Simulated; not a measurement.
# 6 guesses for LiAlO and where they end

All numbers below come from an electronic-structure code, DFT PBE, scalar-relativistic, plane waves, PAW. Settings: cutoff 420 eV, Γ-centred meshes spaced at most about 0.3 Å⁻¹, and about 0.25 Å⁻¹ or finer for metals (2π included), Gaussian smearing. No spin polarisation in the final relaxations.

Each guess was relaxed in cell and atoms at zero pressure, within the symmetry of its start. All energies are static (0 K, no zero-point motion). Coordination counts O atoms around Al and Li (those within 1.25 times the shortest such distance or 1.15 times the sum of covalent radii; a plus sign parts nearer from farther groups; the shortest distance is added where it is long for a bond).

| guess | made from | start group | V start (Å³/atom) | end group | V end (Å³/atom) | coordination at the end | gap on mesh (eV) | E over the lowest end (meV/atom) |
| --- | --- | --- | --- | --- | --- | --- | --- | --- |
| 1 | random cell | P4/nmm | 11.5 | P4/nmm | 11.2 | Li 4 from 3.1 Å, Al 1+4 | 1.51 | 298 |
| 2 | YCuGe type | P-6m2 | 12.5 | ? | ? | ? | ? | ? |
| 3 | YCuSi type | P6_3/mmc | 12.8 | P6_3/mmc | 16.3 | Li 6 from 3.3 Å, Al 3 | 0 | 372 |
| 4 | SmPPt type | P-6m2 | 11.2 | P-6m2 | 15.2 | Li 6 from 3.2 Å, Al 3 | 0 | 355 |
| 5 | SrClF type | P4/nmm | 10.0 | P4/nmm | 13.6 | Li 4 from 3.2 Å, Al 4 | 0.17 | 0 |
| 6 | PrTiGe type | P4/nmm | 12.6 | P4/nmm | 11.7 | Li 1, Al 4 from 2.4 Å | 0 | 644 |

Guess 2 as it starts:

```cif
data_structure
_symmetry_space_group_name_H-M 'P-6m2'
_symmetry_Int_Tables_number 187
_cell_length_a 3.5240
_cell_length_b 3.5240
_cell_length_c 3.4871
_cell_angle_alpha 90.000
_cell_angle_beta 90.000
_cell_angle_gamma 120.000
_cell_volume 37.50
loop_
_atom_site_label
_atom_site_type_symbol
_atom_site_symmetry_multiplicity
_atom_site_Wyckoff_symbol
_atom_site_fract_x
_atom_site_fract_y
_atom_site_fract_z
_atom_site_occupancy
Li1 Li 1 b 0.00000 0.00000 0.50000 1
Al1 Al 1 d 0.33333 0.66667 0.50000 1
O1 O 1 e 0.66667 0.33333 0.00000 1
```

Question: Fill in the missing row: what does this guess relax into, and where does it rank?

Answer: It ends in space group P-6m2 (No. 187), with a = 4.021 Å, c = 2.809 Å, 13.1 Å³/atom and a gap of 0.19 eV. It lies 1.48 eV/atom over the lowest end, above guess 6 and so the highest of the set. Counting O atoms around Al and Li, this end has Li 6 from 2.7 Å, Al 6 from 2.7 Å and the lowest (guess 5) has Li 4 from 3.2 Å, Al 4.

```cif
data_structure
_symmetry_space_group_name_H-M 'P 1'
_symmetry_Int_Tables_number 1
_cell_length_a 4.0209
_cell_length_b 4.0209
_cell_length_c 2.8090
_cell_angle_alpha 90.000
_cell_angle_beta 90.000
_cell_angle_gamma 120.000
_cell_volume 39.33
loop_
_atom_site_label
_atom_site_type_symbol
_atom_site_fract_x
_atom_site_fract_y
_atom_site_fract_z
_atom_site_occupancy
Li1 Li 0.33333 0.66667 0.50000 1
Al1 Al 0.66667 0.33333 0.50000 1
O1 O 0.00000 0.00000 0.00000 1
```

Formation energies are uncorrected and refer to the elements' standard structures at the same level (O₂ as a molecule).

Question: Is the lowest end bound against the elements?

Answer: Yes: its formation energy is −1.445 eV/atom. A negative formation energy is needed for stability but isn't enough: competing phases decide.

Weakly bound directions are ill-defined at this level, which has no dispersion term (P6_3/mmc), and this can change margins and order among such cells. Kohn–Sham gaps at this level usually fall short of measured ones. Cells relaxed within their symmetry can be saddle points. A lower structure may well exist outside this small set. Some structure types and database cells were kept out of the candidates from the start, so a known form may be missing.

Cost: 6 of the runs behind this (PBE cell relaxation; inputs of 3 to 6 atoms) needed 15 s to 1.7 min of wall time each (median 20 s), on one thread of Arm Neoverse V2. Launch command: `dft run input.yaml --threads 1 --pin off --max-ram 2560MiB --backend cpu --events-out ev --progress --plain --runs-dir out`. The hosts were shared with other jobs. The program was a development build.
